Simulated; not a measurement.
Theory: DFT PBE, scalar-relativistic, plane waves, PAW. Cutoff 420 eV, Γ-centred meshes of about 0.25 Å⁻¹ or finer for metals and 0.3 Å⁻¹ for insulators (2π included), Gaussian smearing. No spin polarisation.

A search over trial structures of LiTa₃O₄ gave this relaxed cell.

```
CELL_PARAMETERS angstrom
2.87517 0.00000 0.00000
-0.08242 2.92233 0.00000
-0.39918 -0.48268 10.85221
ATOMIC_POSITIONS crystal
Li 0.79504 0.98093 0.85976
Ta 0.63428 0.05828 0.38407
Ta 0.34353 0.43957 0.59789
Ta 0.08712 0.51295 0.08630
O 0.85752 0.95505 0.68357
O 0.59522 0.02210 0.14352
O 0.56490 0.48902 0.94878
O 0.12240 0.54209 0.29610
```

**Question.** Does it survive phonon and random-displacement tests?

**Answer.** As far as tested, yes. The phonons at Γ show no imaginary mode. (Phonon run: 10×10×4 k mesh, Gaussian smearing of 0.10 eV.) After random moves of the atoms it relaxes back. Other q points weren't tested. The optical modes at Γ run from 45 to 614 cm⁻¹. Li is surrounded by 3 O at 1.89–1.93 Å, 2 O at 2.75–2.84 Å, 4 Li at 2.88–2.92 Å and 2 Ta at 2.94–2.97 Å; Ta on its first site is surrounded by 4 O at 2.23–2.29 Å, 1 O at 2.61 Å, 1 Ta at 2.70 Å and 4 Ta at 2.88–2.92 Å; Ta on its second site is surrounded by 4 O at 2.22–2.28 Å, 1 Ta at 2.70 Å and 4 Ta at 2.88–2.92 Å; O on its first site is surrounded by 1 Li at 1.93 Å and 4 Ta at 2.22–2.28 Å; 4 more sites not described.

Spin–orbit coupling, which can matter for Ta, is left out. Phonons of metals hang on the k mesh and the smearing.

Wall time of the runs, where recorded: PBE phonon run, 12 min on 3 threads; PBE cell relaxation (8 atoms), 15 min on one thread. They ran on Intel Xeon at 2.7 GHz. Launch command of the longer: `dft run input.yaml --threads 1 --pin off --max-ram 2560MiB --backend cpu --events-out ev --progress --plain --runs-dir out`. Each time covers all that its run computed. The hosts were shared, and the program was a development build.
